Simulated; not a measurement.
# Polymorphs of SrCa₂

Method: DFT PBE, scalar-relativistic, plane waves, PAW. Settings: cutoff 420 eV, Γ-centred meshes spaced at most about 0.3 Å⁻¹, and about 0.25 Å⁻¹ or finer for metals (2π included), Gaussian smearing. No spin polarisation.

Energies over the elements count from the elements' standard structures at the same level, with no fitted energy shifts.

Temperature and zero-point effects are left out. Larger cells and other orderings weren't all tried, so the list isn't exhaustive.

Invented guesses were relaxed alike, and ends that match in structure were merged. ΔE counts from the first row. Coordination counts all near atoms (those within 1.25 times the shortest distance at each site; a plus sign parts nearer from farther groups; a slash parts the counts of unlike sites). The ends were matched against large subsets of the Crystallography Open Database and the Materials Project, so a missing match doesn't prove that a structure is unreported.

| # | reached from | type and space group | atoms | Å³/atom | coordination | ΔE (meV/atom) | gap on mesh (eV) | in databases |
| --- | --- | --- | --- | --- | --- | --- | --- | --- |
| 1 | marcasite type (Pnnm), changed on relaxing | Immm (No. 71) | 3 | 46.1 | Sr 12, Ca 12 | 0 | 0.00 | no match |
| 2 | MgGa2 type (P6_3/mmc), changed on relaxing | P6/mmm (No. 191) | 3 | 47.0 | Sr 14, Ca 11 | 44 | 0.00 | no match |
| 3 | Cu2Sb type (P4/nmm) | Cu2Sb, P4/nmm (No. 129) | 6 | 48.8 | Sr 9, Ca 9/12 | 118 | 0.00 | no match |
| 4 | random cell | Fm-3m (No. 225) | 9 | 49.9 | Sr 6/12+4, Ca 5 | 257 | 0.00 | no match |

The lowest: Space group Immm (No. 71), orthorhombic, a = 4.034 Å, b = 5.665 Å, c = 12.094 Å. Around Sr lie 10 Ca at 3.99–4.04 Å and 2 Sr at 4.03 Å; Ca is surrounded by 7 Ca at 3.98–4.12 Å and 5 Sr at 3.99–4.04 Å. Its energy over the elements is +0.01 eV/atom. The formation energy is too near zero to say whether this cell lies below the elements. An observed structure of this formula, if there is one, may be missing.

```
Sr Ca
1.0
    -2.01714    2.83260    6.04706
     2.01714   -2.83260    6.04706
     2.01714    2.83260   -6.04706
Sr Ca
1 2
Cartesian
  0.0000 0.0000 0.0000
  0.0000 0.0000 3.9895
  0.0000 0.0000 8.1047
```

The second: Space group P6/mmm (No. 191), hexagonal, a = 6.465 Å, c = 3.896 Å. Around Sr lie 2 Sr at 3.90 Å and 12 Ca at 4.21 Å; around Ca lie 5 Ca at 3.73–3.90 Å and 6 Sr at 4.21 Å. Counting all near atoms, the first has Sr 12, Ca 12 and the second has Sr 14, Ca 11. Cells relaxed within their symmetry can be saddle points.

```cif
data_structure
_symmetry_space_group_name_H-M 'P 1'
_symmetry_Int_Tables_number 1
_cell_length_a 6.4653
_cell_length_b 6.4653
_cell_length_c 3.8962
_cell_angle_alpha 90.000
_cell_angle_beta 90.000
_cell_angle_gamma 120.000
_cell_volume 141.04
loop_
_atom_site_label
_atom_site_type_symbol
_atom_site_fract_x
_atom_site_fract_y
_atom_site_fract_z
_atom_site_occupancy
Sr1 Sr 0.00000 0.00000 0.50000 1
Ca1 Ca 0.33333 0.66667 0.00000 1
Ca2 Ca 0.66667 0.33333 0.00000 1
```

Some types were kept out of the candidates beforehand, so the set may lack a known form.
